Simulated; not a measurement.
input.yaml

```yaml
crystal:
  lattice:
    - [0.0, 2.8394259354, 2.8394259354]
    - [2.8394259354, 0.0, 2.8394259354]
    - [2.8394259354, 2.8394259354, 0.0]
  atoms:
    - { symbol: V, position: [0.125, 0.125, 0.125], spin: 1.453 }
    - { symbol: V, position: [0.875, 0.875, 0.875], spin: 1.453 }
hamiltonian:
  xc: pbe
  pseudopotentials:
    kind: paw
    paw:
      V: "pseudopotentials/V.paw"
basis:
  ecutwfc: 420
  fft_grid_basis: typed
kpoints:
  mp_grid: { grid: [16, 16, 16], shift: [0, 0, 0] }
magnetization:
  spin_polarized: true
scf:
  occupations: { method: fermi_dirac, width: 0.05 }
output:
  stress: true
  write_density: true
  write_potential: true
  elf: true
  volumetric_format: npy
```

and its output:

```
Engine: dft, x86_64-unknown-linux-gnu
Pseudopotentials: kind: paw
Pseudopotential: V, paw, valence charge 13, recommended cutoff 420 eV (normal) 
Functional definition: PBE
  parameter kappa = 0.804
  parameter beta = 0.06672455060314922
  exchange = pbe_x(kappa = kappa, mu = beta*pi^2/3)
  correlation = pbe_c(beta = beta)
Crystal: 2 atoms, lattice volume = 45.785 Å³
Basis set: ecut = 420 eV, 893 PW (Γ)
Bands: 19, of which v1, the nominal top of the filled ones, is band 13 counted from 1 (12 counted from 0)
Symmetry: 48 space group operations
Space group: Fd-3m (ITA 227), of the structure as read, at distance tolerance 3.6e-5 Å
Magnetic group: BNS 227.128 (UNI 1630), of the structure as read, at distance tolerance 3.6e-5 Å
k-points: 145 of 4096
Non-local potential: V, projectors of the file, l = 0: 3, l = 1: 2, l = 2: 3, l = 3: 1
PAW form: soft (Blöchl's): semilocal exchange-correlation on the pseudo side does not see the compensation charge
PAW one-centre angular grid: V, 590 points (default); XC on 64 Gauss nodes
Initial density: superposition of atomic densities (chi_scale 0.1, normalization cell)
Starting moments: Σ|m| = 2.906 μB on 2 of 2 sites
Initial wavefunctions: pseudopotential atomic-orbital guess
Functional: x = pbe(κ = 0.804, μ = 0.2195149727645171), c = pbe(β = 0.06672455060314922)
iter 1 solved again at ethr=5.18e-4 eV; its pass at ethr=3.10e-3 eV (dr2=1.35e-1 eV) is discarded
SCF iter   1: F=—  HF=-5818.820135 eV  |F-HF|=—  |Δ(HF+E_count)|=         —  Δρ=2.56e-2 (↑2.56e-2 ↓1.65e-2)  dr2=1.37e-1  dr2_m=1.51e-1  M=3.636 μB ∫|m|=3.638 μB  β_m=0.30  ethr=5.18e-4  ⟨swp⟩=1.0  Hψ=28867  notcnv=0
Mixer restart at iter 1: flushing history
spin=Collinear: Kerker preconditioning applied to the charge; magnetization (m = ρ↑ − ρ↓) channel mixes plain (no charge-response kernel on spin).
SCF iter   2: F=—  HF=-5819.330968 eV  |F-HF|=—  |Δ(HF+E_count)|=   5.11e-1  Δρ=2.14e-2 (↑2.14e-2 ↓1.19e-2)  dr2=1.12e-1  dr2_m=9.98e-2  M=3.739 μB ∫|m|=3.742 μB  β_m=0.65  ethr=5.18e-4  ⟨swp⟩=2.0  Hψ=7058  notcnv=0  defer=1
SCF iter   3: F=—  HF=-5820.141103 eV  |F-HF|=—  |Δ(HF+E_count)|=   8.10e-1  Δρ=4.68e-3 (↑4.68e-3 ↓3.19e-3)  dr2=3.29e-2  dr2_m=2.20e-3  M=3.884 μB ∫|m|=3.890 μB  β_m=0.70  ethr=4.32e-4  ⟨swp⟩=2.6  Hψ=9762  notcnv=0
SCF iter   4: F=—  HF=-5820.138239 eV  |F-HF|=—  |Δ(HF+E_count)|=   2.86e-3  Δρ=1.87e-3 (↑1.87e-3 ↓1.85e-3)  dr2=9.22e-3  dr2_m=3.40e-4  M=3.916 μB ∫|m|=3.922 μB  β_m=0.85  ethr=1.26e-4  ⟨swp⟩=2.2  Hψ=9041  notcnv=0  defer=3
SCF iter   5: F=—  HF=-5820.137108 eV  |F-HF|=—  |Δ(HF+E_count)|=   1.13e-3  Δρ=9.88e-4 (↑9.88e-4 ↓8.20e-4)  dr2=1.14e-3  dr2_m=7.48e-6  M=3.917 μB ∫|m|=3.924 μB  β_m=0.92  ethr=3.55e-5  ⟨swp⟩=2.0  Hψ=8954  notcnv=0  defer=3
SCF iter   6: F=—  HF=-5820.137513 eV  |F-HF|=—  |Δ(HF+E_count)|=   4.05e-4  Δρ=3.56e-4 (↑2.44e-4 ↓3.56e-4)  dr2=4.90e-5  dr2_m=2.57e-5  M=3.919 μB ∫|m|=3.926 μB  β_m=0.90  ethr=4.37e-6  ⟨swp⟩=3.0  Hψ=10430  notcnv=0  defer=3
SCF iter   7: F=—  HF=-5820.137538 eV  |F-HF|=—  |Δ(HF+E_count)|=   2.58e-5  Δρ=1.30e-4 (↑8.56e-5 ↓1.30e-4)  dr2=2.06e-5  dr2_m=9.75e-7  M=3.916 μB ∫|m|=3.923 μB  β_m=0.95  ethr=1.88e-7  ⟨swp⟩=2.2  Hψ=6963  notcnv=0  defer=3
SCF iter   8: F=—  HF=-5820.137543 eV  |F-HF|=—  |Δ(HF+E_count)|=   5.07e-6  Δρ=2.42e-5 (↑1.24e-5 ↓2.42e-5)  dr2=1.77e-7  dr2_m=9.79e-8  M=3.914 μB ∫|m|=3.922 μB  β_m=0.97  ethr=7.92e-8  ⟨swp⟩=2.0  Hψ=6984  notcnv=0  defer=3
SCF iter   9: F=—  HF=-5820.137544 eV  |F-HF|=—  |Δ(HF+E_count)|=   2.39e-7  Δρ=3.30e-6 (↑1.77e-6 ↓3.30e-6)  dr2=4.17e-9  dr2_m=1.67e-9  M=3.914 μB ∫|m|=3.922 μB  β_m=0.99  ethr=6.79e-10  ⟨swp⟩=2.1  Hψ=7442  notcnv=0  defer=3
SCF iter  10: F=-5820.137544 eV  HF=-5820.137544 eV  |F-HF|=1.04e-10  |Δ(HF+E_count)|=   6.88e-9  Δρ=3.76e-7 (↑3.76e-7 ↓3.67e-7)  dr2=1.51e-10  dr2_m=1.28e-11  M=3.914 μB ∫|m|=3.922 μB  ethr=1.60e-11  ⟨swp⟩=3.9  Hψ=24002  notcnv=0
SCF 1 converged in 10 iterations: F = -5820.137544 eV  dr2 = 1.51e-10
the search or the solves at the SCF's close seem to have found levels that the self-consistency loop had missed (the run counts 1). By its estimate they hold under 1e-12 electrons; where the run keeps them, the occupations were computed again with them
SCF converged after 10 iterations
Magnetization: 3.9143 μB (14.9571 up, 11.0429 down)
Absolute magnetization: 3.9216 μB (∫|ρ↑−ρ↓|, with the PAW one-centre terms)
Spin contamination: 0.0164 ħ² per cell (⟨S²⟩ above its minimum at these occupations)
Per-site moments (μB) at R_I (Å): [(1.5368174506803451, 1.0143436842910767), (1.5368174506803447, 1.0143436842910767)]
Free energy (F): -5820.137544 eV
Harris-Foulkes:  -5820.137544 eV  (|F-HF|=1.04e-10)
Internal energy: -5820.113542 eV  (E = F + TS)
E sigma→0 (E₀):  -5820.125543 eV
Entropy (-TS):   -0.024002 eV (-12.001 meV/atom)
Fermi energy:    8.488904 eV
--- Per-component energies (eV) ---
  E_band       = -500.559936
  E_kinetic    = 665.596769
  E_local      = -2862.316508  (includes V_loc(G=0)·N_el)
  E_nonlocal   = -81.215981
  E_hartree    = 1251.736453
  E_xc         = -255.048611
  E_vxc        = -322.858522  (∫ρ·V_xc dr)
  E_paw        = -2230.478986  (= ΣΔE_a)
  E_vpaw       = -403.238434  (= ΣTr[D̂ρ^β])
  E_aug_tail   = 0.000524  (compensation charges beyond the density's cutoff)
  E_ewald      = -2308.387201
  E_smearing   = -0.024002  (= −TS)
  E_closure    = 0.000000  (closes the sum)
  Σ components = -5820.137544   (vs F -5820.137544, Δ=0.00e0)
--- Stress (GPa, compression-positive) ---
       -5.575819       0.000000       0.000000
       -0.000000      -5.575819       0.000000
        0.000000       0.000000      -5.575819
  P = ⅓ Tr σ = -5.5758 GPa (-55.758 kbar)
--- Band table (eV; the first three rows and the last of 290) ---
  k-point 0 ↑: bands = ["-56.2567", "-55.9520", "-30.2405", "-30.2405", "-30.2405", "-29.7407", "-29.7407", "-29.7407", "3.2691", "6.9937", "6.9937", "6.9937", "7.0336", "7.0336", "8.8473", "8.8473", "8.8473", "10.6336", "10.6336"]
  k-point 1 ↑: bands = ["-56.2545", "-55.9542", "-30.2428", "-30.2428", "-30.2401", "-29.7415", "-29.7384", "-29.7384", "3.3295", "6.8935", "6.8935", "6.9963", "7.1528", "7.1528", "8.7999", "8.8447", "8.8447", "10.6285", "10.6285"]
  k-point 2 ↑: bands = ["-56.2482", "-55.9607", "-30.2493", "-30.2493", "-30.2390", "-29.7436", "-29.7319", "-29.7319", "3.5083", "6.8066", "6.8066", "7.0064", "7.2887", "7.2887", "8.6624", "8.8456", "8.8456", "10.6117", "10.6117"]
  k-point 144 ↓: bands = ["-54.5570", "-54.5570", "-28.8016", "-28.8016", "-28.4517", "-28.4517", "-28.0992", "-28.0992", "7.3155", "7.3155", "8.8200", "8.8200", "9.3698", "9.3698", "9.5098", "9.5098", "12.1379", "12.1379", "12.4069"]
```

Run time: a run of the PBE equation of state behind this (2 atoms in its input) took 3 s on 2 threads of Intel Xeon Platinum 8488C (Sapphire Rapids), with a peak memory of 0.4 GiB. The command was `dft run input.yaml --threads 2 --pin off --max-ram 6144MiB --backend cpu --events-out ev --progress --plain --runs-dir out`. The host was shared, so the time is rough. The program was a development build.
